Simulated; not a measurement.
The cell is SiF as a chair-type functionalised monolayer; cell and atoms were relaxed with r2SCAN. The sheet's in-plane cell has a = 3.928 Å, b = 3.928 Å (γ = 120.0°), and its outermost atoms lie 3.93 Å apart along the normal. Si has 1 F at 1.61 Å and 3 Si at 2.38 Å; F has 1 Si at 1.61 Å.

```
CELL_PARAMETERS angstrom
3.92795 0.00000 0.00000
-1.96398 3.40171 0.00000
0.00000 0.00000 31.25120
ATOMIC_POSITIONS crystal
Si 0.33333 0.66667 0.33131
Si 0.66667 0.33333 0.30866
F 0.33333 0.66667 0.38282
F 0.66667 0.33333 0.25716
```
Periodic in the plane only; c spans the vacuum.

5 runs of the program on this cell differ in the functional (and in the settings that go with it). Levels are in eV from each run's valence top; v1 is the last filled band, c1 the first empty one.

Run A, mean stress +0.7 N/m (compression positive):
```
point     v4     v3     v2     v1    c1    c2
    Γ  -5.21  -5.21   0.00   0.00  0.60  3.71
    M  -5.26  -4.84  -4.03  -1.15  1.67  3.93
    K  -5.42  -4.36  -4.36  -2.56  4.42  4.42
```

Run B, mean stress +0.2 N/m (compression positive):
```
point     v4     v3     v2     v1    c1    c2
    Γ  -6.32  -6.32   0.00   0.00  1.50  4.65
    M  -6.37  -5.69  -4.73  -1.29  2.47  5.08
    K  -6.53  -5.12  -5.12  -2.91  5.57  5.57
```

Run C, mean stress -0.5 N/m (compression positive):
```
point     v4     v3     v2     v1    c1    c2
    Γ  -5.31  -5.31   0.00   0.00  0.45  3.66
    M  -5.37  -4.91  -4.08  -1.15  1.56  3.77
    K  -5.53  -4.42  -4.42  -2.59  4.27  4.27
```

Run D, mean stress +0.1 N/m (compression positive):
```
point     v4     v3     v2     v1    c1    c2
    Γ  -6.38  -6.38   0.00   0.00  2.20  5.35
    M  -6.44  -5.75  -4.80  -1.31  3.16  5.81
    K  -6.59  -5.18  -5.18  -2.97  6.30  6.30
```

Run E, mean stress 0.0 N/m (compression positive):
```
point     v4     v3     v2     v1    c1    c2
    Γ  -5.54  -5.54   0.00   0.00  0.83  3.97
    M  -5.59  -5.12  -4.28  -1.23  1.89  4.41
    K  -5.74  -4.62  -4.62  -2.73  4.85  4.85
```

Q: Match the runs to LDA, PBE, r2SCAN, HSE06, PBE0.

A: A is PBE, B is HSE06, C is LDA, D is PBE0, E is r2SCAN. In order of the gap: LDA 0.45, PBE 0.60, r2SCAN 0.83, HSE06 1.50, PBE0 2.20 eV.

These are computed values for a spin-unpolarised cell that may be hypothetical; none is a measurement.

The program warns that its thresholds are loose for a hybrid's stress.

The meshes of the hybrids are coarse, so their gaps aren't converged to the digits shown.

For some runs the program warns that the potential is rough where the density is thin, which bears on empty states near the vacuum.

Wall-clock times with 4 atoms in the input: LDA single point, 7.4 s; PBE band structure, 8.4 s; r2SCAN single point, 17 s; r2SCAN relaxation, 28 s; PBE relaxation, 53 s; HSE06 single point, 4.4 min; PBE0 single point, 4.5 min. They ran on 4 threads of Intel Xeon at 2.5 GHz (Skylake/Cascade Lake). Launch command: `dft run input.yaml --threads 4 --pin off --max-ram 5529MiB --backend cpu --events-out ev --progress --plain --runs-dir out`. This isn't a like-for-like benchmark. The hosts were shared, and the program was a development build.
